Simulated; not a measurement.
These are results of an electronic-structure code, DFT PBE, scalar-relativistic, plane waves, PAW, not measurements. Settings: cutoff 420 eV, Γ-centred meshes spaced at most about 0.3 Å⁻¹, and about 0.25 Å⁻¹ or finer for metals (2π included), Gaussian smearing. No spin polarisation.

Each guess is relaxed in cell and atoms at zero pressure, on a coarse mesh first where it starts far from rest and then on a converged one. The steps can't lower the symmetry of the start, but it can rise. Energies are static (0 K, no zero-point motion).

Two unrelaxed guesses for ScGaTeSe2:

A.

Space group P3m1 (No. 156). a = 4.421 Å, b = 4.421 Å, c = 7.576 Å, α = 90.00°, β = 90.00°, γ = 120.00°
```
atom  site  symmetry       x       y       z
  Sc    1a       3m. 0.0000  0.0000  0.6116
  Ga    1c       3m. 0.6667  0.3333  0.3567
  Te    1b       3m. 0.3333  0.6667  0.0262
  Se    1c       3m. 0.6667  0.3333  0.7338
  Se    1a       3m. 0.0000  0.0000  0.2717
```

B.

Space group P-6m2 (No. 187). a = 4.049 Å, b = 4.049 Å, c = 9.322 Å, α = 90.00°, β = 90.00°, γ = 120.00°
| atom | site | symmetry | x | y | z |
| --- | --- | --- | --- | --- | --- |
| Sc | 1a | -6m2 | 0.0000 | 0.0000 | 0.0000 |
| Ga | 1b | -6m2 | 0.0000 | 0.0000 | 0.5000 |
| Te | 1d | -6m2 | 0.3333 | 0.6667 | 0.5000 |
| Se | 2h | 3m. | 0.3333 | 0.6667 | 0.2248 |

Problem. Where do they end, and which end is lower?

Solution. A ends lower, by 0.47 eV/atom. A: P3m1 at 25.6 Å³/atom → P3m1 at 28.0 Å³/atom; B: P-6m2 at 26.5 Å³/atom → P-6m2 at 32.6 Å³/atom. Counting Se or Te atoms around Ga and Sc (for each partner element, those within 1.25 times its shortest distance or 1.15 times the sum of covalent radii, where it is the nearest in units of that sum or under 1.3), the end of A has Sc 6, Ga 6 and the end of B has Sc 6, Ga 3. End of A. Conventional cell: a = 3.902 Å, c = 10.607 Å. Sc has 3 Se at 2.61 Å and 3 Te at 3.04 Å; Ga has 3 Se at 2.55 Å and 3 Te at 3.05 Å; Te has 3 Sc at 3.04 Å and 3 Ga at 3.05 Å; Se on its first site is surrounded by 3 Sc at 2.61 Å; 1 more site not described. End of B. Conventional cell: a = 4.402 Å, c = 9.724 Å. Sc is surrounded by 6 Se at 2.92 Å; around Ga lie 3 Te at 2.54 Å; Te is surrounded by 3 Ga at 2.54 Å and 2 Se at 3.43 Å; Se has 1 Se at 2.86 Å, 3 Sc at 2.92 Å and 1 Te at 3.43 Å.

Ends held by symmetry can be saddle points. No dispersion correction is applied, so the spacing and binding between layers, chains or molecules are poorly described (P3m1, P-6m2), and this can change margins and order among such cells. These runs have no spin–orbit coupling, which can matter for Te.
